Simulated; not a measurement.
Theory: DFT PBE, scalar-relativistic, plane waves, PAW. Settings: cutoff 420 eV, Γ-centred meshes spaced at most about 0.3 Å⁻¹, and about 0.25 Å⁻¹ or finer for metals (2π included), Gaussian smearing. No spin polarisation in the final relaxations.

All energies are static (0 K, no zero-point motion).

Two forms of Lu2ReP were relaxed alike.

A.

```cif
data_structure
_symmetry_space_group_name_H-M 'P4/mmm'
_symmetry_Int_Tables_number 123
_cell_length_a 3.4823
_cell_length_b 3.4823
_cell_length_c 6.2825
_cell_angle_alpha 90.000
_cell_angle_beta 90.000
_cell_angle_gamma 90.000
_cell_volume 76.19
loop_
_atom_site_label
_atom_site_type_symbol
_atom_site_symmetry_multiplicity
_atom_site_Wyckoff_symbol
_atom_site_fract_x
_atom_site_fract_y
_atom_site_fract_z
_atom_site_occupancy
Lu1 Lu 2 g 0.00000 0.00000 0.75579 1
Re1 Re 1 d 0.50000 0.50000 0.50000 1
P1 P 1 c 0.50000 0.50000 0.00000 1
```

B.

```cif
data_structure
_symmetry_space_group_name_H-M 'P4/mmm'
_symmetry_Int_Tables_number 123
_cell_length_a 4.6370
_cell_length_b 4.6370
_cell_length_c 3.5489
_cell_angle_alpha 90.000
_cell_angle_beta 90.000
_cell_angle_gamma 90.000
_cell_volume 76.31
loop_
_atom_site_label
_atom_site_type_symbol
_atom_site_symmetry_multiplicity
_atom_site_Wyckoff_symbol
_atom_site_fract_x
_atom_site_fract_y
_atom_site_fract_z
_atom_site_occupancy
Lu1 Lu 2 e 0.00000 0.50000 0.50000 1
Re1 Re 1 c 0.50000 0.50000 0.00000 1
P1 P 1 a 0.00000 0.00000 0.00000 1
```

Question: Which placement of the atoms is lower in energy, and by how much?

Answer: A is lower, by 95 meV/atom. The two share one framework of sites and differ in which element sits where. A has space group P4/mmm (No. 123), 19.0 Å³/atom and no gap on its mesh; B has space group P4/mmm (No. 123), 19.1 Å³/atom and no gap. Counting Lu or Re atoms around P (for each partner element, those within 1.25 times its shortest distance or 1.15 times the sum of covalent radii, where it is the nearest in units of that sum or under 1.3; a plus sign parts groups by distance over the sum of covalent radii), A has P 8+2 and B has P 8+4. In A, around Lu lie 4 P at 2.90 Å, 4 Re at 2.94 Å, 2 Lu at 3.07–3.21 Å and 4 Lu at 3.48 Å; Re has 8 Lu at 2.94 Å, 2 P at 3.14 Å and 4 Re at 3.48 Å; P is surrounded by 8 Lu at 2.90 Å, 2 Re at 3.14 Å and 4 P at 3.48 Å. In B, around Lu lie 4 P at 2.92 Å, 4 Re at 2.92 Å, 4 Lu at 3.28 Å and 2 Lu at 3.55 Å; around Re lie 8 Lu at 2.92 Å, 4 P at 3.28 Å and 2 Re at 3.55 Å; P has 8 Lu at 2.92 Å, 4 Re at 3.28 Å and 2 P at 3.55 Å. Both come from invented guesses.

Spin–orbit coupling, which can matter for Re, is left out. Cells relaxed within their symmetry can be saddle points.

Timing: of two of the runs behind this (PBE cell relaxation; inputs of 4 atoms), the shorter took 2.2 min of wall time and the longer 2.7 min, on one thread of Arm Neoverse V2. Launch command: `dft run input.yaml --threads 1 --pin off --max-ram 2560MiB --backend cpu --events-out ev --progress --plain --runs-dir out`. The hosts were shared, and the program was a development build.
